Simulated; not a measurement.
Level of theory: DFT PBE, scalar-relativistic, plane waves, PAW. All cells share a 420 eV cutoff and Γ-centred k meshes spaced about 0.3 Å⁻¹ or finer (0.25 for metals, 2π included). No spin polarisation.

These are static total energies at zero pressure.

Two forms of YC2 were relaxed alike.

1.

```cif
data_structure
_symmetry_space_group_name_H-M 'C2/m'
_symmetry_Int_Tables_number 12
_cell_length_a 7.0627
_cell_length_b 3.6504
_cell_length_c 7.0183
_cell_angle_alpha 90.000
_cell_angle_beta 107.010
_cell_angle_gamma 90.000
_cell_volume 173.03
loop_
_atom_site_label
_atom_site_type_symbol
_atom_site_symmetry_multiplicity
_atom_site_Wyckoff_symbol
_atom_site_fract_x
_atom_site_fract_y
_atom_site_fract_z
_atom_site_occupancy
Y1 Y 4 i 0.80172 0.00000 0.77147 1
C1 C 4 i 0.58493 0.50000 0.56448 1
C2 C 4 i 0.93932 0.50000 0.05589 1
```

2.

```cif
data_structure
_symmetry_space_group_name_H-M 'P6_3/mmc'
_symmetry_Int_Tables_number 194
_cell_length_a 4.3305
_cell_length_b 4.3305
_cell_length_c 6.1537
_cell_angle_alpha 90.000
_cell_angle_beta 90.000
_cell_angle_gamma 120.000
_cell_volume 99.94
loop_
_atom_site_label
_atom_site_type_symbol
_atom_site_symmetry_multiplicity
_atom_site_Wyckoff_symbol
_atom_site_fract_x
_atom_site_fract_y
_atom_site_fract_z
_atom_site_occupancy
Y1 Y 2 d 0.33333 0.66667 0.75000 1
C1 C 4 f 0.33333 0.66667 0.14393 1
```

Task: Which form is favoured at zero pressure, and by what margin per atom?

Result: Cell 1 is lower, by 72 meV/atom. Cell 1 has space group C2/m (No. 12), 14.4 Å³/atom and no gap on its mesh; cell 2 has space group P6_3/mmc (No. 194), 16.7 Å³/atom and no gap. Counting C atoms around Y (those within 1.25 times the shortest such distance or 1.15 times the sum of covalent radii, 1.27 where that leaves under three), cell 1 has Y 9 and cell 2 has Y 8. Cell 1 and cell 2 both hold C–C pairs. The denser one is the lower, and pressure would at first widen the difference. In cell 1, Y has 1 C at 2.36 Å and 8 C at 2.55–2.79 Å; C on its first site is surrounded by 1 C at 1.27 Å, 2 Y at 2.55 Å and 2 Y at 2.70–2.79 Å; C on its second site has 1 C at 1.32 Å, 1 Y at 2.36 Å and 4 Y at 2.62–2.67 Å. In cell 2, around Y lie 2 C at 2.42 Å and 6 C at 2.58 Å; C is surrounded by 1 C at 1.31 Å, 1 Y at 2.42 Å and 3 Y at 2.58 Å. Both come from trial cells of a structure search, whose lowest cell (CaC2 type, I4/mmm, 14.0 Å³/atom) lies 36 meV/atom below the lower of the two. The part of the Crystallography Open Database at hand lists YC2 in space group No. 139, which no cell shown has.

Trial moments fell under 0.15 μB along the way in C2/m and P6_3/mmc; another start might hold them. Cells relaxed within their symmetry can be saddle points. Some structure types and database cells were kept out of the candidates from the start, so a known form may be missing.

Wall time of the runs, where recorded: PBE single point (4 runs, 6 atoms), 11 to 24 s each; PBE cell relaxation (3 runs, 3 to 6 atoms), 31 s to 1.8 min each. They ran on one thread of Intel Xeon Platinum 8488C (Sapphire Rapids). Launch command: `dft run input.yaml --threads 1 --pin off --max-ram 2560MiB --backend cpu --events-out ev --progress --plain --runs-dir out`. This isn't a like-for-like benchmark. The hosts were shared, and the program was a development build.
